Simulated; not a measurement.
Computed with DFT PBE, scalar-relativistic, plane waves, PAW. All cells share a 420 eV cutoff and Γ-centred k meshes spaced about 0.3 Å⁻¹ or finer (0.25 for metals, 2π included). No spin polarisation.

Relaxed forms of Ga2PtCl4:

Cell 1.

```
CELL_PARAMETERS angstrom
6.98161 0.00000 0.00000
0.00000 6.98161 0.00000
0.00000 0.00000 4.01005
ATOMIC_POSITIONS crystal
Ga 0.50000 0.00000 0.50000
Ga 0.00000 0.50000 0.50000
Pt 0.00000 0.00000 0.00000
Cl 0.23464 0.23464 0.00000
Cl 0.76536 0.23464 0.00000
Cl 0.76536 0.76536 0.00000
Cl 0.23464 0.76536 0.00000
```

Cell 2.

```
CELL_PARAMETERS angstrom
-2.54309 2.54309 7.10364
2.54309 -2.54309 7.10364
2.54309 2.54309 -7.10364
ATOMIC_POSITIONS crystal
Ga 0.36671 0.36671 0.00000
Ga 0.63329 0.63329 0.00000
Pt 0.00000 0.00000 0.00000
Cl 0.00000 0.50000 0.50000
Cl 0.50000 0.00000 0.50000
Cl 0.16705 0.16705 0.00000
Cl 0.83295 0.83295 0.00000
```

Problem. Order them by Kohn–Sham gap, widest first, and say which is lowest in energy.

Solution. Gaps on the mesh: 1.10 eV for cell 1, none for cell 2. Lowest in energy is cell 1; cell 2 lies 125 meV/atom higher. The lowest form also has the widest gap. Counting Cl atoms around Ga and Pt (those within 1.25 times the shortest such distance or 1.15 times the sum of covalent radii; a plus sign parts nearer from farther groups; the shortest distance is added where it is long for a bond): cell 1 (P4/mmm, 27.9 Å³/atom) has Ga 8 from 3.2 Å, Pt 4; cell 2 (I4/mmm, 26.3 Å³/atom) has Ga 1+4 from 2.8 Å, Pt 6.

Gaps are read on each cell's k mesh and can be smaller between its points; Kohn–Sham gaps at this level usually fall short of measured ones, and a small gap can close altogether. Weakly bound directions are ill-defined at this level, which has no dispersion term (P4/mmm, I4/mmm), and this can change margins and order among such cells. These runs have no spin–orbit coupling, which can matter for Pt. Trial moments fell under 0.15 μB along the way in I4/mmm; another start might hold them. Cell 1 has imaginary phonons (to 27i cm⁻¹), so it is a saddle point at this level. A kick in its own cell came back all the same. Other cells relaxed within their symmetry can be saddle points. Some candidate types were left out of the draw beforehand, so a known form may be missing.

Wall times, where recorded: PBE single point (2 runs, 7 atoms), 13 s each on one thread; PBE cell relaxation (2 runs, 7 atoms), 20 to 32 s each on one thread; PBE phonon run, 1.9 min on 3 threads. They ran on AMD EPYC 9R45 (Zen 5). Launch command of the longest: `dft run input.yaml --threads 3 --pin off --max-ram 7680MiB --backend cpu --events-out ev --progress --plain --runs-dir out`. This isn't a like-for-like benchmark. The hosts were shared, and the program was a development build.
